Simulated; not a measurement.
**Two states of MgFeSF5**

```xyz
8
Lattice="5.1943 0.0724 -0.0326 -2.5345 4.5053 -0.1321 -2.6053 1.3252 4.6402" Properties=species:S:1:pos:R:3 pbc="T T T"
F    -0.9909    4.8346    1.0382
F    -1.0414    1.1590    1.0715
F     2.0935    3.0060    1.0116
F     1.0376    1.1665    3.4655
S     1.1010    4.7134    3.3738
F    -2.0492    2.8985    3.3943
Fe    0.0408    2.9268    2.2402
Mg   -5.1002    5.7756    4.5031
```

The numbers come from plane-wave PAW DFT: PBE, with U_eff = 3.04 eV on Fe d (all-electron-ortho-atomic projectors), 420 eV, 4×4×4 (shifted by 0.5, 0.5, 0 steps) k points, fermi-dirac occupations (width 0.1 eV). Nothing was relaxed. The cell carries a charge of +2 e on a uniform background.

State A: F1 down, F3 down, S5 down, Fe7 up (collinear spin). State B: F1 up, F3 up, S5 down, Fe7 up (collinear spin).

Which state is lower, and how do they differ?

State A is lower by 6.0 meV an atom at zero smearing; in free energy at this smearing B lies +5.2 meV an atom from A. So small a gap isn't resolved on this mesh where a state is a metal.

| state | free energy (meV/atom) | largest moment in a small sphere (μB) | net moment (μB/cell) | gap on mesh (eV) | pressure (GPa) | largest force (eV/Å) |
| --- | --- | --- | --- | --- | --- | --- |
| A | 0.0 | 4.16 | 1.96 | metal | n/a | 12.16 |
| B | 5.2 | 4.16 | 4.65 | metal | n/a | 12.15 |

Origin: a cell with a point defect, so it need not be a known compound. Caveats: another magnetic order, which this cell may not hold, can open a gap; the k mesh is coarse if the cell is a metal; atoms or cell far from equilibrium; charged cell with a uniform background.

Cost: of two timed runs behind this (inputs of 8 atoms), the shorter took 71 s of wall time and the longer 73 s, on one thread (processor not recorded). The program was a development build.
